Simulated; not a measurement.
## Sb started on a Ba site and Sb started on a Ba site, 7.24 Å apart on the ideal sites in cubic perovskite BaZrO3, 40 atoms, charge 0

All numbers come from an electronic-structure code (PAW, plane waves, no spin–orbit coupling) at the single k point (¼, ¼, ¼) without its symmetry partners. The atoms were relaxed with PBEsol in a fixed cell; other functionals are single points on those atoms unless said otherwise. The valence top and gap of the host come from its small cell on a dense mesh, with the band extrema sought between the mesh points, lined up by the mean potential, PBEsol gap 3.17 eV, HSE06 gap 4.74 eV, r²SCAN gap 3.78 eV.

Cell: a = 8.362 Å, b = 8.362 Å, c = 8.362 Å, α = 90.00°, β = 90.00°, γ = 90.00°.

Nearest atoms after relaxation, from the placed atom (for vacancies from the middle of the vacant sites): O at 2.16 Å, O at 2.17 Å, O at 2.98 Å, O at 3.09 Å, O at 3.09 Å, O at 3.16 Å, O at 3.17 Å, Zr at 3.26 Å.

Chemical potentials μ are those of reference phases of the elements at zero temperature by the same functional (the usual solids, diamond for C, grey Sn, and the molecules H2, N2, O2, F2, Cl2, Br2 and S8).

```
functional  E(defect) − E(host) − Σ nμ + q·E_VBM (eV)  monopole (eV)  alignment (eV)  formation energy at E_F = VBM (eV)  moment (μB)             wall time, shared host
    PBEsol                                      12.20           0.00            0.00                               12.20  0 (no spin)  21 s on NVIDIA GB300 (relaxation)
     HSE06                                      13.01           0.00            0.00                               13.01  0 (no spin)               15 s on NVIDIA GB300
    r²SCAN                                      13.37           0.00            0.00                               13.37  0 (no spin)              3.8 s on NVIDIA GB300
```

HSE06 one-electron levels near the gap (the ten most localised at most), from the host's valence top:

```tsv
level (eV)	spin	filling	atoms sharing it	element of the atom with most weight
2.93	both	2.00	3.6	Sb
```

r²SCAN one-electron levels near the gap (the ten most localised at most), from the host's valence top:

| level (eV) | spin | filling | atoms sharing it | element of the atom with most weight |
| --- | --- | --- | --- | --- |
| 2.55 | both | 2.00 | 3.8 | Sb |
| 4.08 | both | 0.00 | 13.8 | spread |

All elements are taken at their own reference at once; growth conditions shift these energies, within the limits that competing phases set.

The ideal cubic host may itself distort, and that gain is in these energies.

One k point and a cell of this size can leave errors of several tenths of an eV in such numbers.
